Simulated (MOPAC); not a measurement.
# ZnSnP2 at PM7: moving one setting at a time

Aim: start from a run with usual settings and see what each changed setting does to the results.

Computed with MOPAC 23.2.5 (PM7, atoms fixed, no spin polarisation, unless a step's input says otherwise).

## 1. The system as given

It takes space group P-4m2 (No. 115, tetragonal). The conventional cell has a = 4.005 Å, b = 4.005 Å, c = 5.630 Å, α = 90.00°, β = 90.00°, γ = 90.00°. Around Zn (site symmetry -4m2) lie 4 P at 2.38 Å. P (site symmetry 2mm) has 2 Zn at 2.38 Å and 2 Sn at 2.52 Å as nearest neighbours. Sn (site symmetry -4m2) is surrounded by 4 P at 2.52 Å.

As a file:

```cif
data_structure
_symmetry_space_group_name_H-M 'P-4m2'
_symmetry_Int_Tables_number 115
_cell_length_a 4.0052
_cell_length_b 4.0052
_cell_length_c 5.6300
_cell_angle_alpha 90.000
_cell_angle_beta 90.000
_cell_angle_gamma 90.000
_cell_volume 90.31
loop_
_atom_site_label
_atom_site_type_symbol
_atom_site_symmetry_multiplicity
_atom_site_Wyckoff_symbol
_atom_site_fract_x
_atom_site_fract_y
_atom_site_fract_z
_atom_site_occupancy
Zn1 Zn 1 a 0.00000 0.00000 0.00000 1
P1 P 2 g 0.00000 0.50000 0.22692 1
Sn1 Sn 1 c 0.50000 0.50000 0.50000 1
```

The structure type (II-IV-V2 ordering on zincblende lattice) is imposed and need not be the compound's stable one.

## 2. The reference run

The gap of PM6 and PM7 is a difference of Hartree-Fock-like orbital energies, with no screening; it often comes out too large, and it hangs on the parameters.

Input file run.mop:

```
PM7 1SCF GRADIENTS AUX(PRECISION=6) THREADS=1
crystal as a cluster of 3x3x2 conventional cells

Zn 0.000000 1 0.000000 1 0.000000 1
P 0.000000 1 2.002612 1 1.277555 1
Sn 2.002612 1 2.002612 1 2.814983 1
P 2.002612 1 0.000000 1 4.352412 1
Zn 0.000000 1 0.000000 1 5.629967 1
P 0.000000 1 2.002612 1 6.907521 1
Sn 2.002612 1 2.002612 1 8.444950 1
P 2.002612 1 0.000000 1 9.982379 1
Zn 0.000000 1 4.005224 1 0.000000 1
P 0.000000 1 6.007835 1 1.277555 1
Sn 2.002612 1 6.007835 1 2.814983 1
P 2.002612 1 4.005224 1 4.352412 1
Zn 0.000000 1 4.005224 1 5.629967 1
P 0.000000 1 6.007835 1 6.907521 1
Sn 2.002612 1 6.007835 1 8.444950 1
P 2.002612 1 4.005224 1 9.982379 1
Zn 0.000000 1 8.010447 1 0.000000 1
P 0.000000 1 10.013059 1 1.277555 1
Sn 2.002612 1 10.013059 1 2.814983 1
P 2.002612 1 8.010447 1 4.352412 1
Zn 0.000000 1 8.010447 1 5.629967 1
P 0.000000 1 10.013059 1 6.907521 1
Sn 2.002612 1 10.013059 1 8.444950 1
P 2.002612 1 8.010447 1 9.982379 1
Zn 4.005224 1 0.000000 1 0.000000 1
P 4.005224 1 2.002612 1 1.277555 1
Sn 6.007835 1 2.002612 1 2.814983 1
P 6.007835 1 0.000000 1 4.352412 1
Zn 4.005224 1 0.000000 1 5.629967 1
P 4.005224 1 2.002612 1 6.907521 1
Sn 6.007835 1 2.002612 1 8.444950 1
P 6.007835 1 0.000000 1 9.982379 1
Zn 4.005224 1 4.005224 1 0.000000 1
P 4.005224 1 6.007835 1 1.277555 1
Sn 6.007835 1 6.007835 1 2.814983 1
P 6.007835 1 4.005224 1 4.352412 1
Zn 4.005224 1 4.005224 1 5.629967 1
P 4.005224 1 6.007835 1 6.907521 1
Sn 6.007835 1 6.007835 1 8.444950 1
P 6.007835 1 4.005224 1 9.982379 1
Zn 4.005224 1 8.010447 1 0.000000 1
P 4.005224 1 10.013059 1 1.277555 1
Sn 6.007835 1 10.013059 1 2.814983 1
P 6.007835 1 8.010447 1 4.352412 1
Zn 4.005224 1 8.010447 1 5.629967 1
P 4.005224 1 10.013059 1 6.907521 1
Sn 6.007835 1 10.013059 1 8.444950 1
P 6.007835 1 8.010447 1 9.982379 1
Zn 8.010447 1 0.000000 1 0.000000 1
P 8.010447 1 2.002612 1 1.277555 1
Sn 10.013059 1 2.002612 1 2.814983 1
P 10.013059 1 0.000000 1 4.352412 1
Zn 8.010447 1 0.000000 1 5.629967 1
P 8.010447 1 2.002612 1 6.907521 1
Sn 10.013059 1 2.002612 1 8.444950 1
P 10.013059 1 0.000000 1 9.982379 1
Zn 8.010447 1 4.005224 1 0.000000 1
P 8.010447 1 6.007835 1 1.277555 1
Sn 10.013059 1 6.007835 1 2.814983 1
P 10.013059 1 4.005224 1 4.352412 1
Zn 8.010447 1 4.005224 1 5.629967 1
P 8.010447 1 6.007835 1 6.907521 1
Sn 10.013059 1 6.007835 1 8.444950 1
P 10.013059 1 4.005224 1 9.982379 1
Zn 8.010447 1 8.010447 1 0.000000 1
P 8.010447 1 10.013059 1 1.277555 1
Sn 10.013059 1 10.013059 1 2.814983 1
P 10.013059 1 8.010447 1 4.352412 1
Zn 8.010447 1 8.010447 1 5.629967 1
P 8.010447 1 10.013059 1 6.907521 1
Sn 10.013059 1 10.013059 1 8.444950 1
P 10.013059 1 8.010447 1 9.982379 1
Tv 12.015671 1 0.000000 1 0.000000 1
Tv 0.000000 1 12.015671 1 0.000000 1
Tv 0.000000 1 0.000000 1 11.259933 1
```

Launch:

```
mopac run.mop
```

The program printed, cut to the lines that bear on the results:

```text
[...]
           Empirical Formula: Zn18 P36 Sn18  =    72 atoms
[...]
     SCF FIELD WAS ACHIEVED
[...]
                                                       MOPAC v23.2.5 Linux
          FINAL HEAT OF FORMATION =      -3415.49741 KCAL/MOL =  -14290.44118 KJ/MOL
          H.o.F. per unit cell    =       -189.74986 KCAL, for 18 unit cells, unit cell = Zn1 P2 Sn1
          GRADIENT NORM           =        357.36714          =       42.11612 PER ATOM
          IONIZATION POTENTIAL    =         11.888455 EV
          HOMO LUMO ENERGIES (EV) =        -11.888 -6.259
          NO. OF FILLED LEVELS    =        144
          MOLECULAR WEIGHT        =       4428.3154         POINT GROUP:  C1
          VOLUME OF UNIT CELL     =       1625.668 CUBIC ANGSTROMS
          DENSITY                 =          4.523 GRAMS/CC
                              A   =         12.016 ANGSTROMS
                              B   =         12.016 ANGSTROMS
                              C   =         11.260 ANGSTROMS
[...]
                             CARTESIAN COORDINATES
   1   Zn        0.000000000     0.000000000     0.000000000
   2    P        0.000000000     2.002612000     1.277555000
   3   Sn        2.002612000     2.002612000     2.814983000
   4    P        2.002612000     0.000000000     4.352412000
   5   Zn        0.000000000     0.000000000     5.629967000
   6    P        0.000000000     2.002612000     6.907521000
   7   Sn        2.002612000     2.002612000     8.444950000
   8    P        2.002612000     0.000000000     9.982379000
   9   Zn        0.000000000     4.005224000     0.000000000
  10    P        0.000000000     6.007835000     1.277555000
  11   Sn        2.002612000     6.007835000     2.814983000
  12    P        2.002612000     4.005224000     4.352412000
  13   Zn        0.000000000     4.005224000     5.629967000
[...]
              NET ATOMIC CHARGES AND DIPOLE CONTRIBUTIONS
  ATOM NO.   TYPE          CHARGE      No. of ELECS.   s-Pop       p-Pop       d-Pop
    1         Zn           0.645714        1.3543     0.73251     0.62177
    2          P          -0.940634        5.9406     1.70539     4.17334     0.06190
    3         Sn           1.235470        2.7645     0.62260     2.14193
    4          P          -0.940635        5.9406     1.70539     4.17335     0.06190
    5         Zn           0.645714        1.3543     0.73251     0.62177
    6          P          -0.940629        5.9406     1.70539     4.17334     0.06190
    7         Sn           1.235471        2.7645     0.62260     2.14193
    8          P          -0.940629        5.9406     1.70539     4.17334     0.06190
    9         Zn           0.645713        1.3543     0.73251     0.62177
   10          P          -0.940621        5.9406     1.70539     4.17333     0.06190
   11         Sn           1.235464        2.7645     0.62261     2.14193
   12          P          -0.940554        5.9406     1.70540     4.17326     0.06190
[...]
 * JOB ENDED NORMALLY *
[...]
```

It took 6.3 s on 1 thread of Arm Neoverse V2, shared host; peak memory 0.061 GiB.

Gap 5.63 eV. The 72 atoms of the cluster fold only a few k-points onto the zone centre, so gap and energy may not be converged in the cluster's size.

## 3. Change: CUTOFP = 10

run.mop: that of step 2 with these lines changed.

```diff
@@ -1,2 +1,2 @@
-PM7 1SCF GRADIENTS AUX(PRECISION=6) THREADS=1
+PM7 1SCF CUTOFP=10 GRADIENTS AUX(PRECISION=6) THREADS=1
 crystal as a cluster of 3x3x2 conventional cells
```

Launch:

```
mopac run.mop
```

The program printed, cut to the lines that bear on the results:

```text
[...]
           Empirical Formula: Zn18 P36 Sn18  =    72 atoms
[...]
     SCF FIELD WAS ACHIEVED
[...]
                                                       MOPAC v23.2.5 Linux
          FINAL HEAT OF FORMATION =      -3451.10637 KCAL/MOL =  -14439.42903 KJ/MOL
          H.o.F. per unit cell    =       -191.72813 KCAL, for 18 unit cells, unit cell = Zn1 P2 Sn1
          GRADIENT NORM           =        430.01911          =       50.67824 PER ATOM
          IONIZATION POTENTIAL    =         11.953881 EV
          HOMO LUMO ENERGIES (EV) =        -11.954 -6.286
          NO. OF FILLED LEVELS    =        144
          MOLECULAR WEIGHT        =       4428.3154         POINT GROUP:  C1
          VOLUME OF UNIT CELL     =       1625.668 CUBIC ANGSTROMS
          DENSITY                 =          4.523 GRAMS/CC
                              A   =         12.016 ANGSTROMS
                              B   =         12.016 ANGSTROMS
                              C   =         11.260 ANGSTROMS
[...]
              NET ATOMIC CHARGES AND DIPOLE CONTRIBUTIONS
  ATOM NO.   TYPE          CHARGE      No. of ELECS.   s-Pop       p-Pop       d-Pop
    1         Zn           0.650138        1.3499     0.73084     0.61902
    2          P          -0.947748        5.9477     1.70547     4.18044     0.06184
    3         Sn           1.245289        2.7547     0.61831     2.13640
    4          P          -0.947748        5.9477     1.70547     4.18044     0.06184
    5         Zn           0.650137        1.3499     0.73084     0.61902
    6          P          -0.947744        5.9477     1.70547     4.18043     0.06184
    7         Sn           1.245289        2.7547     0.61832     2.13640
    8          P          -0.947743        5.9477     1.70547     4.18043     0.06184
    9         Zn           0.650135        1.3499     0.73084     0.61902
   10          P          -0.947740        5.9477     1.70548     4.18042     0.06184
   11         Sn           1.245282        2.7547     0.61832     2.13640
   12          P          -0.947681        5.9477     1.70548     4.18036     0.06184
[...]
 * JOB ENDED NORMALLY *
[...]
```

Wall time 2.8 s (1 thread of Arm Neoverse V2, shared host); peak memory 0.058 GiB.

Against the reference run the gap moves by +0.04 eV and the energy by -21.4 meV/atom.

## 4. Change: method = PM6-ORG

run.mop: that of step 3 with these lines changed.

```diff
@@ -1,2 +1,2 @@
-PM7 1SCF CUTOFP=10 GRADIENTS AUX(PRECISION=6) THREADS=1
+PM6-ORG 1SCF GRADIENTS AUX(PRECISION=6) THREADS=1
 crystal as a cluster of 3x3x2 conventional cells
```

Launch:

```
mopac run.mop
```

The program printed:

```text
[... start of the log left out ...]
    60         P         10.0131      4.0052      4.3524
    61        Zn          8.0104      4.0052      5.6300
    62         P          8.0104      6.0078      6.9075
    63        Sn         10.0131      6.0078      8.4450
    64         P         10.0131      4.0052      9.9824
    65        Zn          8.0104      8.0104      0.0000
    66         P          8.0104     10.0131      1.2776
    67        Sn         10.0131     10.0131      2.8150
    68         P         10.0131      8.0104      4.3524
    69        Zn          8.0104      8.0104      5.6300
    70         P          8.0104     10.0131      6.9075
    71        Sn         10.0131     10.0131      8.4450
    72         P         10.0131      8.0104      9.9824

          DATA ARE NOT AVAILABLE FOR ELEMENT NO. 50

          Parameters for some elements are missing

           Empirical Formula: Zn18 P36 Sn18  =    72 atoms

 ******************************************************************************
 *                                                                            *
 *     Error and normal termination messages reported in this calculation     *
 *                                                                            *
 * Parameters for some elements are missing                                   *
 * JOB ENDED NORMALLY                                                         *
 *                                                                            *
 ******************************************************************************

 TOTAL JOB TIME:             0.01 SECONDS

 == MOPAC DONE ==
```

It took 0.03 s on 1 thread of Arm Neoverse V2, shared host; peak memory 0.014 GiB.

The program refused the job: «Parameters for some elements are missing».

## 5. Change: method = MNDOD

run.mop: that of step 4 with these lines changed.

```diff
@@ -1,2 +1,2 @@
-PM6-ORG 1SCF GRADIENTS AUX(PRECISION=6) THREADS=1
+MNDOD 1SCF GRADIENTS AUX(PRECISION=6) THREADS=1
 crystal as a cluster of 3x3x2 conventional cells
```

Launch:

```
mopac run.mop
```

The program printed:

```text
[... start of the log left out ...]
    65        Zn          8.0104      8.0104      0.0000
    66         P          8.0104     10.0131      1.2776
    67        Sn         10.0131     10.0131      2.8150
    68         P         10.0131      8.0104      4.3524
    69        Zn          8.0104      8.0104      5.6300
    70         P          8.0104     10.0131      6.9075
    71        Sn         10.0131     10.0131      8.4450
    72         P         10.0131      8.0104      9.9824

  P: (MNDO/d): W.THIEL AND A.A.VOITYUK, J. PHYS. CHEM., 100, 616 (1996)
 Zn: (MNDO/d): W.THIEL AND A.A.VOITYUK, J. PHYS. CHEM., 100, 616 (1996)
 DATA ARE NOT AVAILABLE FOR ELEMENT NO. 50

          SOME ELEMENTS HAVE BEEN SPECIFIED FOR WHICH
          NO PARAMETERS ARE AVAILABLE.  CALCULATION STOPPED.

          Parameters for some elements are missing

           Empirical Formula: Zn18 P36 Sn18  =    72 atoms

 ******************************************************************************
 *                                                                            *
 *     Error and normal termination messages reported in this calculation     *
 *                                                                            *
 * Parameters for some elements are missing                                   *
 * JOB ENDED NORMALLY                                                         *
 *                                                                            *
 ******************************************************************************

 TOTAL JOB TIME:             0.00 SECONDS

 == MOPAC DONE ==
```

Run time: 0.03 s. Hardware: 1 thread of Arm Neoverse V2, shared host; peak memory 0.014 GiB.

The program refused the job: «Parameters for some elements are missing».

## 6. Change: method = RM1

run.mop: that of step 5 with these lines changed.

```diff
@@ -1,2 +1,2 @@
-MNDOD 1SCF GRADIENTS AUX(PRECISION=6) THREADS=1
+RM1 1SCF GRADIENTS AUX(PRECISION=6) THREADS=1
 crystal as a cluster of 3x3x2 conventional cells
```

Launch:

```
mopac run.mop
```

The program printed:

```text
[... start of the log left out ...]
    65        Zn          8.0104      8.0104      0.0000
    66         P          8.0104     10.0131      1.2776
    67        Sn         10.0131     10.0131      2.8150
    68         P         10.0131      8.0104      4.3524
    69        Zn          8.0104      8.0104      5.6300
    70         P          8.0104     10.0131      6.9075
    71        Sn         10.0131     10.0131      8.4450
    72         P         10.0131      8.0104      9.9824

  P: (RM1): G.B. ROCHA, R.O. FREIRE, A.M.SIMAS, J.J.P. STEWART, J. COMP. CHEM. 27, 1101 (2006)
 DATA ARE NOT AVAILABLE FOR ELEMENT NO. 30
 DATA ARE NOT AVAILABLE FOR ELEMENT NO. 50

          SOME ELEMENTS HAVE BEEN SPECIFIED FOR WHICH
          NO PARAMETERS ARE AVAILABLE.  CALCULATION STOPPED.

          Parameters for some elements are missing

           Empirical Formula: Zn18 P36 Sn18  =    72 atoms

 ******************************************************************************
 *                                                                            *
 *     Error and normal termination messages reported in this calculation     *
 *                                                                            *
 * Parameters for some elements are missing                                   *
 * JOB ENDED NORMALLY                                                         *
 *                                                                            *
 ******************************************************************************

 TOTAL JOB TIME:             0.01 SECONDS

 == MOPAC DONE ==
```

Run time: 0.03 s. Hardware: 1 thread of Arm Neoverse V2, shared host; peak memory 0.014 GiB.

The program refused the job: «Parameters for some elements are missing».

## 7. Change: ITRY = 3

run.mop: that of step 6 with these lines changed.

```diff
@@ -1,2 +1,2 @@
-RM1 1SCF GRADIENTS AUX(PRECISION=6) THREADS=1
+PM7 1SCF ITRY=3 GRADIENTS AUX(PRECISION=6) THREADS=1
 crystal as a cluster of 3x3x2 conventional cells
```

Launch:

```
mopac run.mop
```

The program printed:

```text
[... start of the log left out ...]
    62       P          8.01044700  *   6.00783500  *   6.90752100  *
    63      Sn         10.01305900  *   6.00783500  *   8.44495000  *
    64       P         10.01305900  *   4.00522400  *   9.98237900  *
    65      Zn          8.01044700  *   8.01044700  *   0.00000000  *
    66       P          8.01044700  *  10.01305900  *   1.27755500  *
    67      Sn         10.01305900  *  10.01305900  *   2.81498300  *
    68       P         10.01305900  *   8.01044700  *   4.35241200  *
    69      Zn          8.01044700  *   8.01044700  *   5.62996700  *
    70       P          8.01044700  *  10.01305900  *   6.90752100  *
    71      Sn         10.01305900  *  10.01305900  *   8.44495000  *
    72       P         10.01305900  *   8.01044700  *   9.98237900  *
    73      Tv         12.01567100  *   0.00000000  *   0.00000000  *
    74      Tv          0.00000000  *  12.01567100  *   0.00000000  *
    75      Tv          0.00000000  *   0.00000000  *  11.25993300  *

          THE SCF CALCULATION FAILED.

          UNABLE TO ACHIEVE SELF-CONSISTENCE

 ******************************************************************************
 *                                                                            *
 *     Error and normal termination messages reported in this calculation     *
 *                                                                            *
 * THE SCF CALCULATION FAILED.                                                *
 * UNABLE TO ACHIEVE SELF-CONSISTENCE                                         *
 * JOB ENDED NORMALLY                                                         *
 *                                                                            *
 ******************************************************************************

 TOTAL JOB TIME:             1.22 SECONDS

 == MOPAC DONE ==
```

Wall time 1.4 s (1 thread of Arm Neoverse V2, shared host); peak memory 0.061 GiB.

The run did not converge: «UNABLE TO ACHIEVE SELF-CONSISTENCE».

## 8. Change: cluster = 1x1x1

Input file run.mop:

```
PM7 1SCF GRADIENTS AUX(PRECISION=6) THREADS=1
crystal as a cluster of 1x1x1 conventional cells

Zn 0.000000 1 0.000000 1 0.000000 1
P 0.000000 1 2.002612 1 1.277555 1
Sn 2.002612 1 2.002612 1 2.814983 1
P 2.002612 1 0.000000 1 4.352412 1
Tv 4.005224 1 0.000000 1 0.000000 1
Tv 0.000000 1 4.005224 1 0.000000 1
Tv 0.000000 1 0.000000 1 5.629967 1
```

Launch:

```
mopac run.mop
```

The program printed:

```text
[... start of the log left out ...]

          CARTESIAN COORDINATES

    NO.       ATOM           X           Y           Z

     1        Zn          0.0000      0.0000      0.0000
     2         P          0.0000      2.0026      1.2776
     3        Sn          2.0026      2.0026      2.8150
     4         P          2.0026      0.0000      4.3524

 General Reference for PM7:
 "Optimization of Parameters for Semiempirical Methods VI: More Modifications to the
 NDDO Approximations and Re-optimization of Parameters", J. J. P. Stewart, J. Mol. Mod., 1:32, 19 (2013)

           Empirical Formula: Zn P2 Sn  =     4 atoms

          Excessive size of lattice vector summation
          To avoid this problem, pack atoms more tightly in the central unit cell (try MAKPOL)
          To over-ride this safety check, add keyword 'GEO-OK'

 ******************************************************************************
 *                                                                            *
 *     Error and normal termination messages reported in this calculation     *
 *                                                                            *
 * Excessive size of lattice vector summation                                 *
 * JOB ENDED NORMALLY                                                         *
 *                                                                            *
 ******************************************************************************

 TOTAL JOB TIME:             0.00 SECONDS

 == MOPAC DONE ==
```

Wall time 0.03 s (1 thread of Arm Neoverse V2, shared host); peak memory 0.014 GiB.

The program refused the job: «Excessive size of lattice vector summation».

## 9. What moved

| change | ends | gap (eV) | energy (meV/atom) | pressure (GPa) | time |
| --- | --- | --- | --- | --- | --- |
| none | converged | 5.63 | 0 | – | 6.3 s |
| CUTOFP = 10 | converged | +0.04 | -21.4 | – | 2.8 s |
| method = PM6-ORG | refused | – | – | – | 0.03 s |
| method = MNDOD | refused | – | – | – | 0.03 s |
| method = RM1 | refused | – | – | – | 0.03 s |
| ITRY = 3 | not converged | – | – | – | 1.4 s |
| cluster = 1x1x1 | refused | – | – | – | 0.03 s |

The first row holds values, the others changes from it. Keys are the program's: temperature in eV (tblite) or K (CP2K), cutoffs in Ry, CUTOFP in Å. CUTOFP = 10 moves the energy by -21.4 meV/atom. 5 of the 6 changes gave no result. The changed runs test settings; they are no properties of the crystal.
